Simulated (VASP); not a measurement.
Write the native input for VASP 6.6.1 that does the following.

* Task: single point
* Functional: PBE
* Dispersion: D3(BJ)
* Potentials or basis: VASP PAW PBE potentials, release 64 (Hf_pv, S, Se, H)
* Cutoff: 520 eV
* k mesh: 9 × 9 × 1
* Occupations: gaussian, width 0.05 eV
* Spin: collinear spin, typed start
* Starting moments: [0.0, 0.0, 0.0, 1.0] μB
* Dipole correction: yes
* Further INCAR settings: ALGO = Fast; EDIFF = 1e-06; NBANDS = 24

The structure of HfHSeS lies in POSCAR:

```
HfHSeS
1.0
    3.6754652049      0.0000000000      0.0000000000
   -1.8377326025      3.1830462382      0.0000000000
    0.0000000000      0.0000000000     20.0358552309
Hf S Se H
1 1 1 1
Direct
    0.0000000000      0.0000000000      0.2812299156
    0.3333333333      0.6666666667      0.3511632096
    0.6666666667      0.3333333333      0.1996420893
    0.3333333333      0.6666666667      0.5008947767
```

The cell was built by a generator and needn't be a form met in nature.

The cell isn't the ideal one: H held 3.00 Å above the top plane over (0/6, 0/6) of the surface cell.

One way to write it, as run:

INCAR

```
PREC     = Accurate       # precision mode
ENCUT    = 520            # plane-wave cutoff, eV
EDIFF    = 1E-6           # SCF threshold, eV
ISMEAR   = 0              # smearing method
SIGMA    = 0.05           # smearing width, eV
LREAL    = F              # projectors in reciprocal space
LASPH    = T              # aspherical terms in the spheres
NELM     = 150            # most SCF steps
ALGO     = Fast           # electronic algorithm
ISIF     = 2              # what is computed and relaxed
LWAVE    = F              # write WAVECAR
LCHARG   = F              # write CHGCAR
ISPIN    = 2              # spin polarisation
MAGMOM   = 0 0 0 1        # initial moments
LORBIT   = 11             # projections on sites
LMAXMIX  = 4              # l up to which the mixer works
LDIPOL   = T            
IDIPOL   = 3            
DIPOL    = 0.5 0.5 0.333
GGA      = PE             # functional
IVDW     = 12             # dispersion correction
NBANDS   = 24             # bands
```

KPOINTS

```
regular mesh
0
Gamma
  9 9 1
```

Potentials or basis: VASP PAW PBE potentials, release 64 (Hf_pv, S, Se, H).

Launch:

```sh
$ cat potpaw_PBE.64/Hf_pv/POTCAR potpaw_PBE.64/S/POTCAR potpaw_PBE.64/Se/POTCAR potpaw_PBE.64/H/POTCAR > POTCAR
$ mpirun -np 1 vasp_std > vasp.out
```

Results of the run:

```json
{
  "Largest force": "0.056 eV/Å",
  "Band gap on the k mesh": "0.75 eV, indirect (least direct gap 1.61 eV)",
  "Net moment": "1.00 μB per cell",
  "Site moments": "Hf +0.01; S +0.00; Se +0.00; H +0.38 μB",
  "Valence electrons inside the program's atomic spheres": "Hf 8.24; S 3.77; Se 3.90; H 0.38",
  "Dispersion energy per atom": "-0.192 eV"
}
```

Caveat: spin-orbit coupling is left out, which moves the levels of the heavy elements.

It took 3.7 min on 1 thread of Intel(R) Xeon(R) Platinum 8488C (Sapphire Rapids), with other jobs on the host, peak memory 0.5 GiB.
